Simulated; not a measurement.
Theory: DFT PBE, scalar-relativistic, plane waves, PAW. Settings: cutoff 420 eV, Γ-centred meshes spaced at most about 0.3 Å⁻¹, and about 0.25 Å⁻¹ or finer for metals (2π included), Gaussian smearing. No spin polarisation in the final relaxations.

Each of these unrelaxed guesses is relaxed in cell and atoms within its symmetry. A guess keeps its type if space group and coordination stay and the shape of the cell changes little (axis ratios within about 15 %, angles within 6°); the volume may change.

1. AsSe3

Space group P6_3/mmc (No. 194). a = 6.619 Å, b = 6.619 Å, c = 5.370 Å, α = 90.00°, β = 90.00°, γ = 120.00°
| atom | site | symmetry | x | y | z |
| --- | --- | --- | --- | --- | --- |
| As | 2d | -6m2 | 0.3333 | 0.6667 | 0.7500 |
| Se | 6h | mm2 | 0.1686 | 0.3372 | 0.2500 |

2. Y2SiF2

Space group P6_3/mmc (No. 194). a = 3.698 Å, b = 3.698 Å, c = 15.635 Å, α = 90.00°, β = 90.00°, γ = 120.00°
```json
{"atom": "Y", "site": "4f", "symmetry": "3m.", "x": "0.6667", "y": "0.3333", "z": "0.8280"}
{"atom": "Si", "site": "2a", "symmetry": "-3m.", "x": "0.0000", "y": "0.0000", "z": "0.5000"}
{"atom": "F", "site": "4f", "symmetry": "3m.", "x": "0.3333", "y": "0.6667", "z": "0.6060"}
```

3. Ga3O2

Space group P4/mmm (No. 123). a = 3.618 Å, b = 3.618 Å, c = 6.633 Å, α = 90.00°, β = 90.00°, γ = 90.00°
```tsv
atom	site	symmetry	x	y	z
Ga	1d	4/mmm	0.5000	0.5000	0.5000
Ga	2g	4mm	0.0000	0.0000	0.2436
O	2e	mmm.	0.0000	0.5000	0.5000
```

4. Li3LaTe

Space group P4/mmm (No. 123). a = 4.162 Å, b = 4.162 Å, c = 6.133 Å, α = 90.00°, β = 90.00°, γ = 90.00°
| atom | site | symmetry | x | y | z |
| --- | --- | --- | --- | --- | --- |
| Li | 2h | 4mm | 0.5000 | 0.5000 | 0.1816 |
| Li | 1b | 4/mmm | 0.0000 | 0.0000 | 0.5000 |
| La | 1a | 4/mmm | 0.0000 | 0.0000 | 0.0000 |
| Te | 1d | 4/mmm | 0.5000 | 0.5000 | 0.5000 |

Q: Which keep their type?

A: Guess 3 keeps its type.

| guess | kept | start group | end group | V start (Å³/atom) | V end | b/a and c/a, end over start | nearest neighbours start | nearest neighbours end |
| --- | --- | --- | --- | --- | --- | --- | --- | --- |
| 1 | no | P6_3/mmc | P6_3/mmc | 25.5 | 22.6 | 1.00, 0.61 | As 12, Se 12 | As 6, Se 6 |
| 2 | no | P6_3/mmc | P6_3/mmc | 18.5 | 24.5 | 1.00, 1.22 | F 6, Si 6, Y 4 | F 3, Si 6, Y 6 |
| 3 | yes | P4/mmm | P4/mmm | 17.4 | 20.8 | 1.00, 0.90 | Ga 4, O 2 | Ga 4, O 2 |
| 4 | no | P4/mmm | P4/mmm | 21.3 | 31.0 | 1.00, 1.88 | La 10, Li 2/6, Te 2 | La 12, Li 1/4, Te 6 |

Neighbours count within 15 % of an atom's shortest distance; end groups are read at 0.02 Å (0.05 Å in metals).

Weakly bound directions are ill-defined at this level, which has no dispersion term (Y2SiF2 P6_3/mmc, Ga3O2 P4/mmm). Spin–orbit coupling, which can matter for Te, is left out. In Ga3O2 P4/mmm an odd number of electrons in the primitive cell allows no gap without spin; a larger cell or a magnetic state could open one. Cells relaxed within their symmetry can be saddle points.

In counts of neighbours, a slash parts the counts of unlike sites.

Time and hardware: 4 of the runs behind this (PBE cell relaxation; inputs of 5 to 10 atoms) needed 68 s to 3.3 min of wall time each, on one thread of various AMD EPYC, Arm Neoverse and Intel Xeon processors. Launch command: `dft run input.yaml --threads 1 --pin off --max-ram 2560MiB --backend cpu --events-out ev --progress --plain --runs-dir out`. The hosts were shared with other jobs. The program was a development build.
